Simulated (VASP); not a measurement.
# Ag (Fm-3m) in VASP: notebook

The runs below take Ag through single point, relaxation of cell and atoms, with r2SCAN.

Program: VASP 6.6.1. These are calculated values, not measurements. Logs are shortened: lines on timing, memory, paths and dates and some standing lists are left out, and cuts for length are marked.

## 1. The crystal as given

The structure is cubic, space group Fm-3m (No. 225). The conventional cell has a = 4.101 Å, b = 4.101 Å, c = 4.101 Å, α = 90.00°, β = 90.00°, γ = 90.00°. Ag (site symmetry m-3m) has 12 Ag at 2.90 Å as nearest neighbours.

The cell was built by a generator and needn't be a form met in nature.

## 2. Single point, r2SCAN

The input, POSCAR:

```
Ag
1.0
    1.4500165233      0.8371674301      2.3676946423
   -1.4500165233      0.8371674301      2.3676946423
    0.0000000000     -1.6743348602      2.3676946423
Ag
1
Direct
    0.0000000000      0.0000000000      0.0000000000
```

The input, INCAR.step1:

```
SYSTEM = Ag
ALGO = Normal
EDIFF = 1E-4
ENCUT = 520
GGA = PE
ISMEAR = 0
LASPH = .TRUE.
LCHARG = .FALSE.
LREAL = .FALSE.
LWAVE = .TRUE.
NBANDS = 12
NELM = 100
PREC = Accurate
SIGMA = 0.1
```

The input, INCAR.step2:

```
SYSTEM = Ag
ALGO = Normal
EDIFF = 1E-6
ENCUT = 520
ISIF = 2
ISMEAR = 0
ISTART = 1
LASPH = .TRUE.
LCHARG = .FALSE.
LMIXTAU = .TRUE.
LREAL = .FALSE.
LWAVE = .FALSE.
METAGGA = R2SCAN
NBANDS = 12
NELM = 100
PREC = Accurate
SIGMA = 0.1
```

The input, KPOINTS:

```
k-points
0
G
  9 9 9
  0 0 0
```

Potentials or basis: VASP PAW PBE potentials, release 64 (Ag).

Launch:

```
cat potpaw_PBE.64/Ag/POTCAR > POTCAR
cp INCAR.step1 INCAR
mpirun -np 1 vasp_std > vasp.out
cp INCAR.step2 INCAR
mpirun -np 1 vasp_std > vasp.out
```

OUTCAR:

```text
SYSTEM = Ag
   EDIFF = 1E-6
   ENCUT = 520
   ISIF = 2
   ISMEAR = 0
   ISTART = 1
   LASPH = .TRUE.
   LREAL = .FALSE.
   METAGGA = R2SCAN
   NELM = 100
   PREC = Accurate

 ion  position               nearest neighbor table
   1  0.000  0.000  0.000-

  LATTYP: Found a trigonal (rhomboedric) cell.
 ALAT       =     2.8998922640
 COS(alpha) =     0.4999514513

  Lattice vectors:

 A1 = (   1.4500165233,   0.8371674301,   2.3676946423)
 A2 = (  -1.4500165233,   0.8371674301,   2.3676946423)
 A3 = (   0.0000000000,  -1.6743348602,   2.3676946423)

Analysis of symmetry for initial positions (statically):
=====================================================================
 Subroutine PRICEL returns:
 Original cell was already a primitive cell.

 Routine SETGRP: Setting up the symmetry group for a
 trigonal (rhombohedral) supercell.

 Subroutine GETGRP returns: Found 12 space group operations
 (whereof 12 operations were pure point group operations)
 out of a pool of 12 trial point group operations.

The static configuration has the point symmetry D_3d.

Analysis of symmetry for dynamics (positions and initial velocities):
=====================================================================
 Subroutine PRICEL returns:
 Original cell was already a primitive cell.

 Routine SETGRP: Setting up the symmetry group for a
 trigonal (rhombohedral) supercell.

 Subroutine GETGRP returns: Found 12 space group operations
 (whereof 12 operations were pure point group operations)
 out of a pool of 12 trial point group operations.

The dynamic configuration has the point symmetry D_3d.

 Subroutine INISYM returns: Found 12 space group operations
 (whereof 12 operations are pure point group operations),
 and found     1 'primitive' translations

----------------------------------------------------------------------------------------

                                     Primitive cell

  volume of cell :      17.2450

  direct lattice vectors                    reciprocal lattice vectors
     1.450016523  0.837167430  2.367694642     0.344823657  0.199084031  0.140783920
    -1.450016523  0.837167430  2.367694642    -0.344823657  0.199084031  0.140783920
     0.000000000 -1.674334860  2.367694642     0.000000000 -0.398168062  0.140783920

  length of vectors
     2.899892264  2.899892264  2.899892264     0.422324423  0.422324423  0.422324423

  position of ions in fractional coordinates (direct lattice)
     0.000000000  0.000000000  0.000000000

  ion indices of the primitive-cell ions
   primitive index   ion index
                 1           1

----------------------------------------------------------------------------------------

 KPOINTS: k-points

Automatic generation of k-mesh.
 Grid dimensions read from file:
 generate k-points for:    9    9    9

 Generating k-lattice:

  Cartesian coordinates                     Fractional coordinates (reciprocal lattice)
     0.038313740  0.022120448  0.015642658     0.111111111  0.000000000  0.000000000
    -0.038313740  0.022120448  0.015642658     0.000000000  0.111111111  0.000000000
     0.000000000 -0.044240896  0.015642658     0.000000000  0.000000000  0.111111111

  Length of vectors
     0.046924936  0.046924936  0.046924936

  Shift w.r.t. Gamma in fractional coordinates (k-lattice)
     0.000000000  0.000000000  0.000000000

 Subroutine IBZKPT returns following result:
 ===========================================

 Found     85 irreducible k-points:

 Following reciprocal coordinates:
            Coordinates               Weight
  0.000000  0.000000  0.000000      1.000000
  0.111111  0.000000  0.000000      6.000000
  0.222222  0.000000  0.000000      6.000000
  0.333333 -0.000000 -0.000000      6.000000
  0.444444  0.000000  0.000000      6.000000
  0.111111  0.111111  0.000000      6.000000
[... 16 lines left out ...]
 -0.333333  0.333333  0.000000      6.000000
  0.444444  0.444444  0.000000      6.000000
 [... further k-points ...]
   k-points           NKPTS =     85   k-points in BZ     NKDIM =     85   number of bands    NBANDS=     12
   number of dos      NEDOS =    301   number of ions     NIONS =      1
   total plane-waves  NPLWV =  13824
   dimension x,y,z NGX =    24 NGY =   24 NGZ =   24
   dimension x,y,z NGXF=    48 NGYF=   48 NGZF=   48
   ions per type =               1
   NGX,Y,Z   is equivalent  to a cutoff of  13.76, 13.76, 13.76 a.u.
   NGXF,Y,Z  is equivalent  to a cutoff of  27.52, 27.52, 27.52 a.u.
 SYSTEM =  Ag
   PREC   = accura    normal or accurate (medium, high low for compatibility)
   ISTART =      1    job   : 0-new  1-cont  2-samecut
   ICHARG =      0    charge: 1-file 2-atom 10-const
   ISPIN  =      1    spin polarized calculation?
   LNONCOLLINEAR =      F non collinear calculations
   LSORBIT =      F    spin-orbit coupling
   LASPH  =      T    aspherical Exc in radial PAW
   ENCUT  =  520.0 eV  38.22 Ry    6.18 a.u.   5.39  5.39  5.39*2*pi/ulx,y,z
   NELM   =    100;   NELMIN=  2; NELMDL=  0     # of ELM steps
   EDIFF  = 0.1E-05   stopping-criterion for ELM
   LREAL  =      F    real-space projection
   EDIFFG = 0.1E-04   stopping-criterion for IOM
   NSW    =      0    number of steps for IOM
   IBRION =     -1    ionic relax: 0-MD 1-quasi-New 2-CG
   NFREE  =      0    steps in history (QN), initial steepest desc. (CG)
   ISIF   =      2    stress and relaxation
   ISYM   =      2    0-nonsym 1-usesym 2-fastsym
   POTIM  = 0.5000    time-step for ionic-motion
   TEBEG  =    0.0;   TEEND  =   0.0 temperature during run
   PSTRESS=    0.0 pullay stress
   NELECT =      11.0000    total number of electrons
   NUPDOWN=      -1.0000    fix difference up-down
   EMIN   =  10.00;   EMAX   =-10.00  energy-range for DOS
   EFERMI =   0.00;   METHOD = LEGACY
   ISMEAR =     0;   SIGMA  =   0.10  broadening in eV -4-tet -1-fermi 0-gaus
   EFERMI_NEDOS =   21; number of points for ismear=-14 and -15
   IALGO  =     38    algorithm
   IMIX   =      4    mixing-type and parameters
     AMIX     =   0.40;   BMIX     =  1.00
     AMIX_MAG =   1.60;   BMIX_MAG =  1.00
  volume/ion in A,a.u.               =      17.24       116.37
  Fermi-wavevector in a.u.,A,eV,Ry     =   1.409240  2.663078 27.020594  1.985958
  Thomas-Fermi vector in A             =   2.531316
   LORBIT       =      0    0 simple, 1 ext, 2 COOP (PROOUT), +10 PAW based schemes
   METAGGA = R2SCAN    functional components
   LHFCALC =     F    Hartree Fock is set to
   AEXX    =    0.0000 exact exchange contribution
   IVDW    =     0    specifies the selected vdW correction
   LEPSILON=     F    determine dielectric tensor
   LRPA    =     F    only Hartree local field effects (RPA)
 non-spin polarized calculation
 Gauss-broadening in eV      SIGMA  =   0.10
  energy-cutoff  :      520.00
  volume of cell :       17.24
 maximum number of plane-waves:       483
 NGX is ok and might be reduce to    24
   NGX = 11   NGY = 11   NGZ = 11

 number of electron      10.9999999 magnetization

 Free energy of the ion-electron system (eV)
  ---------------------------------------------------
  ext. energy  EPLUGINS =         0.00000000
  ---------------------------------------------------
  free energy    TOTEN  =       -21.37657051 eV

  energy without entropy =      -21.37597540  energy(sigma->0) =      -21.37627295

 E-fermi :   8.6840     XC(G=0): -12.8901

 val. band max:        8.2036912314   @ k =   0.4444   0.4444   0.1111
 cond. band min:       8.7941145637   @ k =  -0.4444   0.1111  -0.0000
 fundamental gap:      0.5904233323
 Fermi energy:         8.6839514461

 k-point     1 :       0.0000    0.0000    0.0000
  band No.  band energies     occupation
      1       0.4017      2.00000
      2       3.1745      2.00000
      3       3.1745      2.00000
      4       3.1749      2.00000
      5       4.1967      2.00000
      6       4.1967      2.00000
      7      24.8890      0.00000
      8      28.5564      0.00000
      9      28.5564      0.00000
     10      28.5589      0.00000
     11      33.5124      0.00000
     12      34.4640      0.00000

 k-point     2 :       0.1111    0.0000    0.0000
  band No.  band energies     occupation
      1       0.7858      2.00000
      2       3.1024      2.00000
      3       3.2720      2.00000
      4       3.2725      2.00000
      5       4.1664      2.00000
      6       4.1664      2.00000
      7      24.5980      0.00000
      8      26.2499      0.00000
      9      28.6645      0.00000
     10      28.6666      0.00000
     11      32.7096      0.00000
     12      34.0205      0.00000

 k-point     3 :       0.2222    0.0000    0.0000
  band No.  band energies     occupation
      1       1.6054      2.00000
      2       3.2786      2.00000
      3       3.3819      2.00000
      4       3.3824      2.00000
      5       4.2524      2.00000
      6       4.2525      2.00000
      7      20.8495      0.00000
      8      25.6512      0.00000
      9      28.6297      0.00000
     10      28.6315      0.00000
     11      31.7864      0.00000
     12      32.6427      0.00000
[... 286 lines left out ...]
 k-point    23 :      -0.3333    0.3333    0.0000
  band No.  band energies     occupation
      1       2.2201      2.00000
      2       2.8323      2.00000
      3       3.4307      2.00000
      4       4.1590      2.00000
      5       4.7255      2.00000
      6      11.5181      0.00000
      7      14.2584      0.00000
      8      16.0193      0.00000
      9      22.9594      0.00000
     10      25.5031      0.00000
     11      35.5960      0.00000
     12      35.7303      0.00000

 k-point    24 :       0.4444    0.4444    0.0000
  band No.  band energies     occupation
      1       1.6145      2.00000
      2       1.7100      2.00000
      3       4.9350      2.00000
      4       5.1288      2.00000
      5       5.1289      2.00000
      6       9.1813      0.00000
      7      16.1882      0.00000
      8      19.5838      0.00000
      9      19.5856      0.00000
     10      25.7845      0.00000
     11      25.9869      0.00000
     12      39.1410      0.00000

 [... further k-points ...]
[... 5 lines left out ...]
  --------------------------------------------------------------------------------------
  -------------------------------------------------------------------------------------
  Total        0.0129670      0.0129670      0.0138468      0.0000000      0.0000000      0.0000000
  in kB        1.2047263      1.2047263      1.2864618      0.0000000      0.0000000      0.0000000
  external PRESSURE =       1.2319715 kB  Pullay stress =       0.0000000 kB

 VOLUME and BASIS-vectors are now :
 -----------------------------------------------------------------------------
  energy-cutoff  :      520.00
  volume of cell :       17.24
      direct lattice vectors                 reciprocal lattice vectors
     1.450016523  0.837167430  2.367694642     0.344823657  0.199084031  0.140783920
    -1.450016523  0.837167430  2.367694642    -0.344823657  0.199084031  0.140783920
     0.000000000 -1.674334860  2.367694642     0.000000000 -0.398168062  0.140783920

 POSITION                                       TOTAL-FORCE (eV/Angst)
 -----------------------------------------------------------------------------------
      0.00000      0.00000      0.00000         0.000000      0.000000      0.000000
 -----------------------------------------------------------------------------------
    total drift:                               -0.000000     -0.000000     -0.000000

  FREE ENERGIE OF THE ION-ELECTRON SYSTEM (eV)
  ---------------------------------------------------
  free  energy   TOTEN  =       -21.3765705051 eV

  energy  without entropy=      -21.3759753975  energy(sigma->0) =      -21.37627295
```

Wall time 45 s (1 thread of AMD EPYC 9R45 (Zen 5), shared host); peak memory 0.12 GiB.

Results:

```
Free energy            : -21.3766 eV
Pressure               : 0.1 GPa
Band gap on the k mesh : none (metal or under the smearing width)
```

Caveat: the PAW data sets were made with another functional, which shifts forces and pressure a little.

## 3. Relaxation of cell and atoms, r2SCAN

This run uses another cell than the first one, of 16.71 Å³/atom, 0.969 times its volume.

The input, POSCAR:

```
Ag
1.0
    1.5515052915      0.8957619977      2.0035039937
   -1.5515052915      0.8957619977      2.0035039937
    0.0000000000     -1.7915239954      2.0035039937
Ag
1
Direct
    0.0000000000      0.0000000000      0.0000000000
```

The input, INCAR.step1:

```
SYSTEM = Ag
PREC     = Accurate       ! precision mode
ENCUT    = 600            ! plane-wave cutoff, eV
ISMEAR   = 0              ! smearing method
SIGMA    = 0.1            ! smearing width, eV
LREAL    = .False.        ! projectors in reciprocal space
LASPH    = .True.         ! aspherical terms in the spheres
NELM     = 100            ! most SCF steps
GGA      = PE             ! functional
ALGO     = Normal         ! electronic algorithm
EDIFF    = 1E-4           ! SCF threshold, eV
LWAVE    = .True.         ! write WAVECAR
LCHARG   = .False.        ! write CHGCAR
```

The input, INCAR.step2:

```
SYSTEM = Ag
PREC     = Accurate       ! precision mode
ENCUT    = 600            ! plane-wave cutoff, eV
EDIFF    = 1E-6           ! SCF threshold, eV
ISMEAR   = 0              ! smearing method
SIGMA    = 0.1            ! smearing width, eV
LREAL    = .False.        ! projectors in reciprocal space
LASPH    = .True.         ! aspherical terms in the spheres
NELM     = 100            ! most SCF steps
ALGO     = Normal         ! electronic algorithm
ISIF     = 3              ! what is computed and relaxed
LWAVE    = .False.        ! write WAVECAR
LCHARG   = .False.        ! write CHGCAR
METAGGA  = R2SCAN         ! meta-GGA
LMIXTAU  = .True.       
IBRION   = 2              ! ionic algorithm
NSW      = 90             ! ionic steps
EDIFFG   = -0.04          ! ionic threshold
ISTART   = 1
```

The input, KPOINTS:

```
regular mesh
0
Gamma
  9 9 9
  0 0 0
```

Potentials or basis: VASP PAW PBE potentials, release 64 (Ag).

Launch:

```
cat potpaw_PBE.64/Ag/POTCAR > POTCAR
cp INCAR.step1 INCAR
mpirun -np 1 vasp_std > vasp.out
cp INCAR.step2 INCAR
mpirun -np 1 vasp_std > vasp.out
```

It took 5.9 min on 1 thread of AMD EPYC 9R45 (Zen 5), shared host; peak memory 0.14 GiB.

The run converged. Its results:

- Free energy: -21.3755 eV
- Relaxed volume: 17.28 Å³/atom
- Relaxed cell: a = 2.901 Å, b = 2.901 Å, c = 2.901 Å, α = 60.04°, β = 60.04°, γ = 60.04°
- Space group after relaxing (to 0.05 Å): Fm-3m (No. 225)
- Energy gained by relaxing: 192.5 meV/atom
- Ionic steps: 11
- Pressure after relaxing: -0.1 GPa
- Band gap on the k mesh: none (metal or under the smearing width)

Step by step:
```
step  energy change (eV)  largest force (eV/Å)  pressure (GPa)  volume (Å³)
   1              0.0000                0.0000           10.38        16.71
   2             -0.0727                0.0000           -6.83        19.41
   3             -0.0866                0.0000           -2.99        18.51
   4             -0.1313                0.0000           -2.29        18.03
   5             -0.1660                0.0000            6.37        16.44
   6             -0.1867                0.0000            0.30        17.26
   7             -0.1907                0.0000            1.57        17.03
   8             -0.1907                0.0000            1.79        17.00
   9             -0.1906                0.0000           -1.10        17.46
  10             -0.1924                0.0000            0.29        17.23
  11             -0.1925                0.0000           -0.08        17.28
```

Final structure:
```cif
data_structure
_symmetry_space_group_name_H-M 'P 1'
_symmetry_Int_Tables_number 1
_cell_length_a 2.9012
_cell_length_b 2.9012
_cell_length_c 2.9012
_cell_angle_alpha 60.042
_cell_angle_beta 60.042
_cell_angle_gamma 60.042
_cell_volume 17.28
loop_
_atom_site_label
_atom_site_type_symbol
_atom_site_fract_x
_atom_site_fract_y
_atom_site_fract_z
_atom_site_occupancy
Ag1 Ag 0.00000 0.00000 0.00000 1
```

Levels at points of the mesh, in eV from the Fermi level:
```
           k point  band 3  band 4  band 5  band 6  band 7  band 8  band 9
(0.00, 0.00, 0.00)   -5.51   -5.50   -4.49   -4.49   16.20   19.84   19.87
```

Caveat: the PAW data sets were made with another functional, which shifts forces and pressure a little.

(Continued in part 2 of 2.)
